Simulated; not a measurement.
Theory: DFT PBE, scalar-relativistic, plane waves, PAW. Several structures of Cd4SbO were relaxed, and the powder pattern of one of them was computed from 10° to 70° in 2θ (λ = 1.5406 Å; lines under 1 % are left out).

Cu Kα1 powder pattern (kinematic, no thermal factors).
```tsv
2θ (°)	relative intensity
19.04	35
22.02	10
31.34	13
36.93	100
38.64	58
44.92	13
49.20	9
50.57	4
55.79	5
59.51	32
65.40	28
68.81	6
69.92	2
```

Task: Which structure gives it?
A.

Space group F-43m (No. 216). a = 8.066 Å, b = 8.066 Å, c = 8.066 Å, α = 90.00°, β = 90.00°, γ = 90.00°
```tsv
atom	site	symmetry	x	y	z
Cd	16e	.3m	0.3757	0.1243	0.8757
Sb	4a	-43m	0.0000	0.0000	0.0000
O	4c	-43m	0.2500	0.2500	0.2500
```

B.

Space group I4/mmm (No. 139). a = 5.935 Å, b = 5.935 Å, c = 9.585 Å, α = 90.00°, β = 90.00°, γ = 90.00°
```tsv
atom	site	symmetry	x	y	z
Cd	4d	-4m2	0.0000	0.5000	0.2500
Cd	4e	4mm	0.5000	0.5000	0.2912
Sb	2b	4/mmm	0.5000	0.5000	0.0000
O	2a	4/mmm	0.0000	0.0000	0.0000
```

C.

Space group P-43m (No. 215). a = 5.732 Å, b = 5.732 Å, c = 5.732 Å, α = 90.00°, β = 90.00°, γ = 90.00°
```
atom  site  symmetry       x       y       z
  Cd    4e       .3m  0.2200  0.2200  0.2200
  Sb    1b      -43m  0.5000  0.5000  0.5000
   O    1a      -43m  0.0000  0.0000  0.0000
```

D.

Space group P4/mmm (No. 123). a = 4.436 Å, b = 4.436 Å, c = 7.060 Å, α = 90.00°, β = 90.00°, γ = 90.00°
```
atom  site  symmetry       x       y       z
  Cd    4i      2mm. 0.5000  0.0000  0.7071
  Sb    1a     4/mmm  0.0000  0.0000  0.0000
   O    1d     4/mmm  0.5000  0.5000  0.5000
```

Result: A. Its strongest line, at 2θ = 36.93°, has d = λ/(2 sin θ) = 2.432 Å and is the (3 1 1) reflection of the conventional F-43m cell with a = 8.066 Å. The others have their strongest lines at 30.1° (B); 26.9° (C); 38.4° (D).

The cells needn't be stable.
